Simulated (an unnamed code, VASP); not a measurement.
AgBr in VASP and in the unnamed code

Contents of INCAR:

```
ALGO = Normal
EDIFF = 1E-8
ENCUT = 520
GGA = PE
ISIF = 2
ISMEAR = -1
LASPH = T
LCHARG = F
LEFG = T
LREAL = F
LWAVE = F
NBANDS = 16
NELM = 100
PREC = Accurate
SIGMA = 0.03
```

KPOINTS

```
k-points
0
Gamma
  13 13 13
```

Contents of POSCAR:

```
AgBr
1.0
    0.0000000000      2.9204479467      2.9204479467
    2.9204479467      0.0000000000      2.9204479467
    2.9204479467      2.9204479467      0.0000000000
Ag Br
1 1
Direct
    0.0000000000      0.0000000000      0.0000000000
    0.5000000000      0.5000000000      0.5000000000
```

Input for the unnamed code:

```yaml
crystal:
  lattice:
    - [0.0, 2.9204479467, 2.9204479467]
    - [2.9204479467, 0.0, 2.9204479467]
    - [2.9204479467, 2.9204479467, 0.0]
  atoms:
    - { symbol: Ag, position: [0.0, 0.0, 0.0] }
    - { symbol: Br, position: [0.5, 0.5, 0.5] }
kpoints:
  mp_grid: { grid: [13, 13, 13] }
scf:
  occupations: { method: fermi_dirac, width: 0.03 }
hamiltonian:
  xc: pbe
  pseudopotentials: { kind: paw }
output:
  forces: true
  stress: true
  eigenvalues: true
  efg: { contact_densities: true }
  write_density: true
  write_potential: true
  elf: true
  volumetric_format: npy
basis:
  ecutwfc: 800
```

Alike in both runs: task electric field gradients; functional PBE; k mesh 13 × 13 × 13; occupations fermi-dirac, width 0.03 eV; no spin polarisation.

|  | VASP | unnamed code |
| --- | --- | --- |
| version | VASP 6.6.1 | unnamed code |
| potentials or method | VASP PAW PBE potentials, release 64 (Ag, Br) | PAW with the unnamed code's default frozen-core files, scalar-relativistic |
| plane-wave cutoff (eV) | 520 | 800 |
| valence electrons in the cell | 18 | 26 |

|  | VASP | unnamed code | unnamed code less VASP |
| --- | --- | --- | --- |
| pressure (GPa) | 0.0 | 0.0 | +0.05 |
| Vzz of the field gradient on the site that differs most (V/Å²) | 0.0 | 0.0 | 0.00 |

The two sets of potentials don't hold the same shells in valence. The unnamed code warned: «gradients_without_spin_orbit».

Caveats: an odd mesh through Γ misses points on the zone boundary, where band edges often lie.

Time and hardware:

|  | VASP | unnamed code |
| --- | --- | --- |
| wall time | not given | 12 s |
| run on | 1 core | 1 thread |
| processor | AMD EPYC 9R45 (Zen 5) | Arm Neoverse V1 |
| launch command | `mpirun -np 1 vasp_std > vasp.out` | `dft run input.yaml --threads 1 --pin off --max-ram 2048MiB --backend cpu --events-out ev --progress --plain --runs-dir out` |

Each time is that of a single run on a shared host, so it is rough. A time includes anything else that the run computed. The unnamed code was a development build. These times show the scale of the cost.
